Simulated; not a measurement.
# Calculated coordination and Ga-69 quadrupole coupling for Ga2Se3

Cell: a structure deposited in the COD whose atoms were relaxed with PBE, the cell held.

Space group Cc (No. 9); a = 6.6600, b = 11.6500, c = 6.6600 Å, β = 108.12°.

| site | Wyckoff | site symmetry | x | y | z |
| --- | --- | --- | --- | --- | --- |
| Ga1 | 4a | 1 | 0.5298 | 0.2524 | 0.0048 |
| Ga3 | 4a | 1 | 0.4996 | 0.9144 | 0.0017 |
| Se5 | 4a | 1 | 0.6396 | 0.7362 | 0.8940 |
| Se7 | 4a | 1 | 0.6722 | 0.0783 | 0.8880 |
| Se9 | 4a | 1 | 0.1290 | 0.9199 | 0.8591 |

One atom of each set is listed; the run and its k-mesh use a cell of 10 atoms with edges of 6.71, 6.71, 6.66 Å.

Level of theory: DFT, LDA, plane waves and PAW, scalar-relativistic, 420 eV cutoff, Γ-centred 8×8×7 k-points, Fermi–Dirac smearing 0.02 eV.

Q(Ga-69) = 171.0 mb.

**Question.** Rank these Ga sites by |C_Q|, smallest first.
A. Ga3: 4 Se at 2.35–2.47 Å
B. Ga1: 4 Se at 2.36–2.48 Å

**Answer.** B (18.2 MHz, η = 0.37), A (20.8 MHz, η = 0.18).

At Ga1 and Ga3 V_zz points along its shortest bond, to Se (within 4°) in each case. Like point charges on the first shell alone (each adding as 1/d³) would give the same order.

The largest force is 0.3 eV/Å, so the atoms aren't at the calculated equilibrium and relaxing them would move these values.

Run time: the run behind this (10 atoms in its input) took 50 s of wall time on 4 threads of AMD EPYC 9R14 (Zen 4), with a peak memory of 2 GiB. Command: `dft run input.yaml --threads 4 --pin off --max-ram 8192MiB --backend cpu --events-out ev --progress --plain --runs-dir out`. The host was shared, and the program was a development build.
